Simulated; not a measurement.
# Stability checks on a candidate for MgCd₃Te₄

The structure comes from a generated guess, relaxed at this level; another structure or a mixture of phases may lie lower.

The calculation used an electronic-structure code, DFT PBE, scalar-relativistic, plane waves, PAW. Plane waves to 420 eV, a 4×4×4 mesh through Γ for the 8-atom cell and 0.02 eV Gaussian smearing; no spin polarisation.

Space group P-43m (No. 215). a = 6.591 Å, b = 6.591 Å, c = 6.591 Å, α = 90.00°, β = 90.00°, γ = 90.00°
| atom | site | symmetry | x | y | z |
| --- | --- | --- | --- | --- | --- |
| Mg | 1a | -43m | 0.0000 | 0.0000 | 0.0000 |
| Cd | 3c | -42.m | 0.0000 | 0.5000 | 0.5000 |
| Te | 4e | .3m | 0.7527 | 0.7527 | 0.2473 |

Formation energies are uncorrected and refer to the elements' standard structures at the same level.

Q: These tests were run: energy against the elements; random kick, then relaxation without symmetry; phonons at Γ. What do they show?

A:

| test | result |
| --- | --- |
| energy against the elements | −0.566 eV/atom |
| random kick, then relaxation without symmetry | returns |
| phonons at Γ | lowest optical mode 35 cm⁻¹ |

It fails none of these tests. Other phases of the system weren't compared here, so this isn't yet thermodynamic stability. Phonons away from Γ weren't computed.

Spin–orbit coupling, which can matter for Te, is left out. The reference form of Te is held partly by dispersion forces, which this level lacks. The kick test ran on a coarse mesh. The run for the phonons used a 4×4×4 k mesh.

Wall time of the runs, where recorded: PBE single point (8 atoms), 2.1 s; PBE cell relaxation (8 atoms), 5.3 s; PBE phonon run, 2 min. They ran on 4 threads of Intel Xeon 6975P-C (Granite Rapids). Launch command: `dft run input.yaml --threads 4 --pin off --max-ram 8192MiB --backend cpu --events-out ev --progress --plain --runs-dir out`. Each time covers all that its run computed. The hosts were shared, so the times are rough. The program was a development build.
